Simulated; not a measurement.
Computed with DFT PBE, scalar-relativistic, plane waves, PAW. Cutoff 420 eV, Γ-centred meshes of about 0.25 Å⁻¹ or finer for metals and 0.3 Å⁻¹ for insulators (2π included), Gaussian smearing. No spin polarisation.

These are static total energies at zero pressure.

Two forms of MgSn2N2 were relaxed alike.

A.

```
Mg Sn N
1.0
     1.62750    0.93964    9.69617
    -1.62750    0.93964    9.69617
     0.00000   -1.87927    9.69617
Mg Sn N
1 2 2
Direct
  0.00000 0.00000 0.00000
  0.75685 0.75685 0.75685
  0.24315 0.24315 0.24315
  0.37875 0.37875 0.37875
  0.62125 0.62125 0.62125
```

B.

```
Mg Sn N
1.0
    -3.08227    4.84086    2.99681
     3.08227   -4.84086    2.99681
     3.08227    4.84086   -2.99681
Mg Sn N
2 4 4
Direct
  0.75000 0.75000 0.00000
  0.25000 0.25000 0.00000
  0.33900 0.04863 0.38763
  0.16100 0.54863 0.70962
  0.83900 0.45137 0.29038
  0.66100 0.95137 0.61237
  0.85891 0.11185 0.97076
  0.35891 0.38815 0.74706
  0.64109 0.61185 0.25294
  0.14109 0.88815 0.02925
```

Question: Which is lower in energy, and by how much?

Answer: A is lower, by 103 meV/atom. A has space group R-3m (No. 166), 17.8 Å³/atom and a gap of 0.87 eV on its mesh; B has space group Ibam (No. 72), 17.9 Å³/atom and no gap. Counting N atoms around Mg and Sn (those within 1.25 times the shortest such distance or 1.15 times the sum of covalent radii), A has Mg 6, Sn 3 and B has Mg 4, Sn 2. Both come from trial cells of a structure search.

No dispersion correction is applied, so the spacing and binding between layers, chains or molecules are poorly described (R-3m), and this can change margins and order among such cells. Kohn–Sham gaps at this level usually fall short of measured ones. The zero gap of Ibam may come from the functional, which often closes small gaps. With atoms moved at random, A came back. B had no clear such test and can be a saddle point.

Of two of the runs behind this (PBE cell relaxation; inputs of 5 to 10 atoms), the shorter took 97 s of wall time and the longer 2.5 min, on one thread of Intel Xeon 6975P-C (Granite Rapids). Launch command: `dft run input.yaml --threads 1 --pin off --max-ram 2560MiB --backend cpu --events-out ev --progress --plain --runs-dir out`. The hosts were shared, so the times are rough. The program was a development build.
